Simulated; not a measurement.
## TiCo2: rattling a relaxed structure

It was reached by relaxing an invented guess, and it needn't be the stable form of this composition.

All numbers below come from an electronic-structure code, DFT PBE, scalar-relativistic, plane waves, PAW. Plane waves to 420 eV, a k mesh through Γ of 12×12×16 on the computed 3-atom cell and Gaussian smearing (0.10 eV); no spin polarisation.

The cell below (3 atoms, space group P6/mmm (No. 191)) is relaxed within its symmetry.

```yaml
crystal:
  lattice:
    - [3.93493, 0.00000, 0.00000]
    - [-1.96746, 3.40775, 0.00000]
    - [0.00000, 0.00000, 2.80152]
  atoms:
    - { symbol: Ti, position: [0.00000, 0.00000, 0.00000] }
    - { symbol: Co, position: [0.33333, 0.66667, 0.50000] }
    - { symbol: Co, position: [0.66667, 0.33333, 0.50000] }
```

For the test a repeat of it with 6 atoms (edges 2.80, 3.93, 6.82 Å) was strained at random (σ = 1.5 % a component), the atoms were moved at random (σ = 0.15 Å), and all was relaxed again on a coarse 8×6×4 mesh (in the run’s order of axes) with 0.20 eV smearing, with no symmetry imposed.

Trial moments died out on the coarse mesh, so the last step has no spin; another magnetic start might hold.

Question: Is the structure stable against such a distortion?

Answer: It returns, within 1 meV/atom of the unmoved cell on that mesh and with the same symmetry when read at 0.1 Å (P-1 at 0.01 Å, so small strains and shifts remain). So it is stable against the distortions that fit this cell and that this random move excites. Modes that don't fit the cell aren't tested.

Wall-clock times with 3 to 6 atoms in the input, where recorded: PBE single point (2 runs), 2.5 to 2.9 s each; PBE cell relaxation (2 runs), 11 to 43 s each. They ran on 4 threads of Intel Xeon Platinum 8488C (Sapphire Rapids). Launch command: `dft run input.yaml --threads 4 --pin off --max-ram 8192MiB --backend cpu --events-out ev --progress --plain --runs-dir out`. This isn't a like-for-like benchmark. The hosts were shared, and the program was a development build.
